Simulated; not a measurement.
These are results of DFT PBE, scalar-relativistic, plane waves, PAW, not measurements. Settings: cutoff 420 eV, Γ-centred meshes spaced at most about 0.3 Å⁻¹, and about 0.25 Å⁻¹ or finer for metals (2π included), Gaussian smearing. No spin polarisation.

Each guess is relaxed in cell and atoms at zero pressure, on a coarse mesh first where it starts far from rest and then on a converged one. The steps can't lower the symmetry of the start, but it can rise. Energies are static (0 K, no zero-point motion).

Two unrelaxed guesses for Sn₂GeSe₂:

A.

```
CELL_PARAMETERS angstrom
4.59314 0.00000 0.00000
0.00000 4.59314 0.00000
0.00000 0.00000 6.17186
ATOMIC_POSITIONS crystal
Sn 0.50000 0.00000 0.50000
Sn 0.00000 0.50000 0.50000
Ge 0.00000 0.00000 0.00000
Se 0.50000 0.50000 0.70532
Se 0.50000 0.50000 0.29468
```

B.

```
CELL_PARAMETERS angstrom
-2.43691 2.43691 5.57019
2.43691 -2.43691 5.57019
2.43691 2.43691 -5.57019
ATOMIC_POSITIONS crystal
Sn 0.75000 0.25000 0.50000
Sn 0.25000 0.75000 0.50000
Ge 0.00000 0.00000 0.00000
Se 0.37500 0.37500 0.00000
Se 0.62500 0.62500 0.00000
```

Task: Do they relax into the same structure? If not, which is lower?

Result: No. B ends lower, by 101 meV/atom. A: P4/mmm at 26.0 Å³/atom → P4/mmm at 26.9 Å³/atom; B: I4/mmm at 26.5 Å³/atom → I4/mmm at 27.9 Å³/atom. Counting Ge or Se atoms around Sn (for each partner element, those within 1.25 times its shortest distance or 1.15 times the sum of covalent radii, where it is the nearest in units of that sum or under 1.3; the shortest distance is added where it is long for a bond), the end of A has Sn 4 from 3.2 Å and the end of B has Sn 4. End of A. Conventional cell: a = 4.180 Å, c = 7.690 Å. Sn is surrounded by 4 Sn at 2.96 Å and 4 Se at 3.15 Å; Ge has 8 Se at 3.31 Å; Se has 1 Se at 2.96 Å, 4 Sn at 3.15 Å and 4 Ge at 3.31 Å. End of B. Conventional cell: a = 5.845 Å, c = 8.167 Å. Around Sn lie 4 Se at 2.99 Å; Ge is surrounded by 2 Se at 2.67 Å; around Se lie 1 Ge at 2.67 Å, 1 Se at 2.82 Å and 4 Sn at 2.99 Å.

Ends held by symmetry can be saddle points. Neither end is the lowest form computed: that has space group P-3m1 (No. 164) and lies 225 meV/atom below the better end. Even the lowest of the cells shown lies +0.09 eV/atom against the elements. Some candidate types were left out of the draw beforehand, so a known form may be missing.
